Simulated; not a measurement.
An input (plane waves, PAW) for LaNi2P2 in the ThCr2Si2-type structure that has something wrong with it:

```yaml
crystal:
  lattice:
    - [-2.0037114996, 2.0037114996, 4.8399222247]
    - [2.0037114996, -2.0037114996, 4.8399222247]
    - [2.0037114996, 2.0037114996, -4.8399222247]
  atoms:
    - { symbol: La, position: [0.0, 0.0, 0.0], spin: 2.0 }
    - { symbol: Ni, position: [0.75, 0.25, 0.5], spin: 0.8 }
    - { symbol: Ni, position: [0.25, 0.75, 0.5], spin: 0.8 }
    - { symbol: P, position: [0.3686022244, 0.3686022244, 0.0] }
    - { symbol: P, position: [0.6313977756, 0.6313977756, 0.0] }
basis:
  ecutwfc: 420
  ecutrho_ratio: 4
kpoints:
  mp_grid: { grid: [10, 10, 10] }
hamiltonian:
  xc: pbe
scf:
  occupations: { method: gaussian, width: 0.05 }
  max_iter: 80
output:
  forces: true
  stress: true
```

Launched as:
```sh
dft run input.yaml --threads 4 --pin off --max-ram 7168MiB --backend cpu --events-out ev --progress --plain --runs-dir out
```

What is wrong with it?

A moment without spin polarisation. Against the sound input: magnetization: {"spin_polarized": true} → null; crystal.atoms[0].spin: 2.0 (the cap on iterations is only a precaution).

What the program printed:

```
Error: inconsistent input (magnetization.spin_polarized): false but per-atom `spin:`, `per_species`, `initial_magnetization`, `magnetic_field`, or `spin_locking` is set
```

The input was refused before any iteration. Run time: 0.04 s on 4 threads of Intel(R) Xeon(R) Platinum 8259CL CPU @ 2.50GHz (Skylake/Cascade Lake) (shared host), peak memory 0.039 GiB. The run before the change (PBE, 420 eV, 10×10×10 mesh) gave:

```tsv
run	P (GPa)	gap on the mesh (eV)	cell moment (μB)	largest force component (eV/Å)
sound	0.0	metal	0.00	0.000
```

The start was a prototype's sites filled with these elements; the Crystallography Open Database holds the compound in this structure.
